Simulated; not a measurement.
Method: DFT PBE, scalar-relativistic, plane waves, PAW. Settings: cutoff 420 eV, Γ-centred meshes spaced at most about 0.3 Å⁻¹ (2π included), Gaussian smearing. No spin polarisation in the final relaxations.

These are static total energies at zero pressure.

Two forms of MgZn3O4 were relaxed alike.

A.

```xyz
8
Lattice="3.0511 0.0000 0.0000 0.0000 3.0511 0.0000 0.0000 0.0000 8.6177" Properties=species:S:1:pos:R:3 pbc="T T T"
Mg    0.0000    0.0000    0.0000
Zn    1.5256    1.5256    2.1528
Zn    0.0000    0.0000    4.3089
Zn    1.5256    1.5256    6.4649
O     0.0000    0.0000    2.1341
O     1.5256    1.5256    4.3089
O     0.0000    0.0000    6.4836
O     1.5256    1.5256    0.0000
```

B.

```xyz
8
Lattice="3.0461 -4.3099 0.0000 3.0461 4.3099 0.0000 0.0000 0.0000 3.0540" Properties=species:S:1:pos:R:3 pbc="T T T"
Mg    3.0461    0.0000    1.5270
Zn    1.5230    2.1550    0.0000
Zn    0.0000    0.0000    1.5270
Zn    1.5230   -2.1550    0.0000
O     4.5388    0.0000    0.0000
O     3.0461   -2.1377    1.5270
O     3.0461    2.1377    1.5270
O     1.5533    0.0000    0.0000
```

Task: Which arrangement of the elements on these sites is preferred, and by what margin?

Result: They are level within the accuracy (under 1 meV/atom apart). The two share one framework of sites and differ in which element sits where. A has Mg and Zn ordered on rock salt sites, space group P4/mmm (No. 123), 10.0 Å³/atom and a gap of 1.14 eV on its mesh; B has Mg and Zn ordered on rock salt sites, space group Cmmm (No. 65), 10.0 Å³/atom and a gap of 1.19 eV. Counting O atoms around Mg and Zn (those within 1.25 times the shortest such distance or 1.15 times the sum of covalent radii), A and B both have Mg 6, Zn 6. In A, around Mg lie 6 O at 2.13–2.16 Å; Zn on a site of symmetry 4mm is surrounded by 6 O at 2.15–2.16 Å; O on a site of symmetry 4mm is surrounded by 1 Mg at 2.13 Å and 5 Zn at 2.16–2.17 Å; 3 more sites not described. In B, Mg is surrounded by 6 O at 2.14 Å; Zn on a site of symmetry 2/m has 6 O at 2.16 Å; O on a site of symmetry 2mm is surrounded by 2 Mg at 2.14 Å and 4 Zn at 2.16–2.18 Å; 2 more sites not described. Both come from invented guesses. A third cell relaxed alike, in P-43m, lies 90 meV/atom below the lower of the two.

Kohn–Sham gaps at this level usually fall short of measured ones. Cells relaxed within their symmetry can be saddle points.

Run times: 3 of the runs behind this (PBE cell relaxation; inputs of 8 atoms) took 14 to 18 s of wall time each, on one thread of Intel Xeon 6975P-C (Granite Rapids). Launch command: `dft run input.yaml --threads 1 --pin off --max-ram 2560MiB --backend cpu --events-out ev --progress --plain --runs-dir out`. The hosts were shared, so the times are rough. The program was a development build.
